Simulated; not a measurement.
An input:

```yaml
crystal:
  lattice:
    - [4.665877109, 0.0, 0.0]
    - [-2.3329385545, 4.0407681073, 0.0]
    - [0.0, 0.0, 2.8601826678]
  atoms:
    - { symbol: Nb, position: [0.0, 0.0, 0.0] }
    - { symbol: Nb, position: [0.3333333333, 0.6666666667, 0.5] }
    - { symbol: Nb, position: [0.6666666667, 0.3333333333, 0.5] }
hamiltonian:
  xc: revpbe
  pseudopotentials:
    kind: paw
    paw:
      Nb: "pseudopotentials/Nb.paw"
basis:
  ecutwfc: 420
  fft_grid_basis: typed
kpoints:
  mp_grid: { grid: [8, 8, 11], shift: [0, 0, 0] }
magnetization:
  spin_polarized: false
scf:
  occupations: { method: fermi_dirac, width: 0.1 }
relax:
  max_steps: 60
  f_tol: 0.01
  cell: {}
```

and its output:

```
Engine: dft, aarch64-unknown-linux-gnu
Pseudopotentials: kind: paw
Pseudopotential: Nb, paw, valence charge 13, recommended cutoff 420 eV (normal) 
Functional definition: revPBE
  parameter kappa = 1.245
  parameter beta = 0.06672455060314922
  exchange = pbe_x(kappa = kappa, mu = beta*pi^2/3)
  correlation = pbe_c(beta = beta)
Crystal: 3 atoms, lattice volume = 53.925 Å³
Basis set: ecut = 420 eV, 1071 PW (Γ), exchange–correlation on 64×64×40 points (8 copies of the dense FFT grid, shifted against one another)
Bands: 24, of which v1, the nominal top of the filled ones, is band 20 counted from 1 (19 counted from 0)
Symmetry: 24 space group operations
Space group: P6/mmm (ITA 191), of the structure as read, at distance tolerance 3.8e-5 Å
k-points: 60 of 704
Non-local potential: Nb, projectors of the file, l = 0: 3, l = 1: 2, l = 2: 2, l = 3: 1
PAW form: soft (Blöchl's): semilocal exchange-correlation on the pseudo side does not see the compensation charge
PAW frozen core: Nb, regenerated for the run's functional, and the local potential with it (the file was generated under x = pbe(κ = 0.804, μ = 0.2195149727645171), c = pbe(β = 0.06672455060314922))
PAW one-centre angular grid: Nb, 590 points (default); XC on 64 Gauss nodes
Initial density: superposition of atomic densities (neutral atoms: chi_scale 0, normalization atom), corrected by the library's trained network
Initial wavefunctions: pseudopotential atomic-orbital guess
Functional: x = revpbe(κ = 1.245, μ = 0.2195149727645171), c = pbe(β = 0.06672455060314922)
SCF iter   1: F=—  HF=-13670.696739 eV  |F-HF|=—  |Δ(HF+E_count)|=         —  Δρ=1.37e-2  dr2=2.10e-1  ethr=1.77e-3  ⟨swp⟩=5.0  Hψ=5861  notcnv=0
SCF iter   2: F=—  HF=-13670.686293 eV  |F-HF|=—  |Δ(HF+E_count)|=   1.04e-2  Δρ=9.48e-3  dr2=1.20e-1  ethr=5.38e-4  ⟨swp⟩=1.0  Hψ=1920  notcnv=0
SCF iter   3: F=—  HF=-13670.673070 eV  |F-HF|=—  |Δ(HF+E_count)|=   1.32e-2  Δρ=1.72e-3  dr2=1.36e-3  ethr=3.08e-4  ⟨swp⟩=2.0  Hψ=1881  notcnv=0
SCF iter   4: F=—  HF=-13670.672955 eV  |F-HF|=—  |Δ(HF+E_count)|=   1.15e-4  Δρ=4.51e-4  dr2=1.42e-4  ethr=3.48e-6  ⟨swp⟩=2.0  Hψ=1953  notcnv=0
SCF iter   5: F=—  HF=-13670.672931 eV  |F-HF|=—  |Δ(HF+E_count)|=   2.34e-5  Δρ=9.14e-5  dr2=7.17e-6  ethr=3.64e-7  ⟨swp⟩=2.4  Hψ=2377  notcnv=0
SCF iter   6: F=—  HF=-13670.672934 eV  |F-HF|=—  |Δ(HF+E_count)|=   2.64e-6  Δρ=1.63e-5  dr2=1.33e-7  ethr=1.84e-8  ⟨swp⟩=2.0  Hψ=1692  notcnv=0
SCF iter   7: F=-13670.672934 eV  HF=-13670.672934 eV  |F-HF|=6.55e-10  |Δ(HF+E_count)|=   1.90e-8  Δρ=2.68e-6  dr2=1.67e-9  ethr=2.56e-10  ⟨swp⟩=4.0  Hψ=4422  notcnv=0
SCF 1 converged in 7 iterations: F = -13670.672934 eV  dr2 = 1.67e-9
...
SCF iter   2: F=—  HF=-13671.031005 eV  |F-HF|=—  |Δ(HF+E_count)|=   4.61e-6  Δρ=9.20e-5  dr2=5.18e-7  ethr=5.15e-9  ⟨swp⟩=1.9  Hψ=2419  notcnv=0
SCF iter   3: F=—  HF=-13671.031008 eV  |F-HF|=—  |Δ(HF+E_count)|=   3.05e-6  Δρ=5.06e-6  dr2=2.75e-9  ethr=1.33e-9  ⟨swp⟩=2.1  Hψ=2561  notcnv=0
SCF iter   4: F=—  HF=-13671.031008 eV  |F-HF|=—  |Δ(HF+E_count)|=   5.20e-9  Δρ=5.99e-7  dr2=1.28e-10  ethr=7.04e-12  ⟨swp⟩=3.0  Hψ=2976  notcnv=0
iter 5 did not close the SCF: its close was put off for the readings that it lacked (scf_convergence_deferred on its scf_iter line)
SCF iter   5: F=-13671.031008 eV  HF=-13671.031008 eV  |F-HF|=3.64e-12  |Δ(HF+E_count)|=  2.18e-11  Δρ=8.26e-8  dr2=3.78e-12  ethr=1.00e-12  ⟨swp⟩=1.0  Hψ=1440  notcnv=0
SCF iter   6: F=-13671.031008 eV  HF=-13671.031008 eV  |F-HF|=7.28e-12  |Δ(HF+E_count)|=  3.64e-12  Δρ=1.27e-8  dr2=5.27e-14  ethr=1.00e-12  ⟨swp⟩=3.4  Hψ=5536  notcnv=0
SCF 6 converged in 6 iterations: F = -13671.031008 eV  dr2 = 5.27e-14
relax step   6: F+E_penalty+E_count = -13671.03100846 eV  Δ(F+E_penalty+E_count) = -6.250e-4 eV  max|allowed force component| = 8.635e-17 eV/Å  Δτ_max = 0.0000 Å  P = -0.004 GPa  Ω = 56.203 Å³  stress off target by 1.63e-2 GPa  SCF on the basis re-selected at this cell (its energy is not comparable with the rows above)  (6 SCF iters)
basis re-selected at this cell: Δ(F+E_penalty+E_count) = -6.250e-4 eV, ΔP = -0.005 GPa vs the last step (what re-selecting the basis moved, of the pressure what is left beyond the Pulay correction that the steps carried, after the strain that the cell walked since its last selection, with what the two solves' SCF thresholds leave and, on support functions, any second-order correction that the steps lacked; it is no measure of the basis error at this ecutwfc). The dense FFT grid was sized anew with the basis: this SCF ran on 36×36×20 points, the steps before it on 32×32×20, so part of this shift can come from that change (see relax.cell in the input reference). This SCF's stress stands 1.63e-2 GPa from its target on what of the cell is left free (relax.cell.stress_tol is 5.00e-2 GPa) and its largest allowed force component is 8.64e-17 eV/Å (relax.f_tol is 1.00e-2 eV/Å): within both
SCF converged after 6 iterations
Free energy (F): -13671.031008 eV
Harris-Foulkes:  -13671.031008 eV  (|F-HF|=7.28e-12)
Internal energy: -13670.922256 eV  (E = F + TS)
E sigma→0 (E₀):  -13670.976632 eV
Entropy (-TS):   -0.108753 eV (-36.251 meV/atom)
Fermi energy:    17.263690 eV
--- Per-component energies (eV) ---
  E_band       = -232.781467
  E_kinetic    = 1182.563725
  E_local      = -2167.976469  (includes V_loc(G=0)·N_el)
  E_nonlocal   = 358.111647
  E_hartree    = 676.849346
  E_xc         = -526.473035
  E_vxc        = -637.922545  (∫ρ·V_xc dr)
  E_paw        = -9234.395707  (= ΣΔE_a)
  E_vpaw       = -321.256529  (= ΣTr[D̂ρ^β])
  E_aug_tail   = 0.000019  (compensation charges beyond the density's cutoff)
  E_ewald      = -3959.416105
  E_core_change = -0.185676  (= ΣΔE_core)
  E_smearing   = -0.108753  (= −TS)
  E_closure    = 0.000000  (closes the sum)
  Σ components = -13671.031008   (vs F -13671.031008, Δ=0.00e0)
--- Forces (eV/Å), atoms counted from 1 ---
  atom   1  Nb     0.00000000    -0.00000000     0.00000000
  atom   2  Nb     0.00000000     0.00000000     0.00000000
  atom   3  Nb    -0.00000000    -0.00000000    -0.00000000
  max |Σ_I F_I| component: 1.85e-17 eV/Å
--- Stress (GPa, compression-positive) ---
        0.002603       0.000000       0.000000
        0.000000       0.002603       0.000000
        0.000000       0.000000      -0.016298
  P = ⅓ Tr σ = -0.0037 GPa (-0.037 kbar)
--- Relaxed structure (5 steps of the walk, 5 accepted, 1 SCFs on fresh bases) ---
  F+E_penalty+E_count = -13671.03100846 eV   max|allowed force component| = 8.635e-17 eV/Å   (the final SCF, on the basis selected at the relaxed cell)
  cell:  # Å, volume = 56.2028 Å³
    - [4.90355727021028, -3.171384165831745e-33, -1.1892690621869046e-33]
    - [-2.45177863510514, 4.246605164913976, 8.692844563704536e-34]
    - [-4.3741316107138345e-34, 9.720292468252964e-35, 2.6990118700332686]
  atoms:
    - { symbol: Nb, position: [-5.853929936203487e-35, -1.7211448013579212e-34, 1.6825209081446124e-34] }
    - { symbol: Nb, position: [0.3333333333333334, 0.6666666666666669, 0.5] }
    - { symbol: Nb, position: [0.6666666666666667, 0.3333333333333334, 0.5] }
```

Command:

```sh
dft run input.yaml --threads 2 --pin off --max-ram 5120MiB --backend cpu --events-out ev --progress --plain --runs-dir out
```

On 2 threads of Arm Neoverse V1 (shared host) this took about 11 s of wall time and 22 s of CPU time.
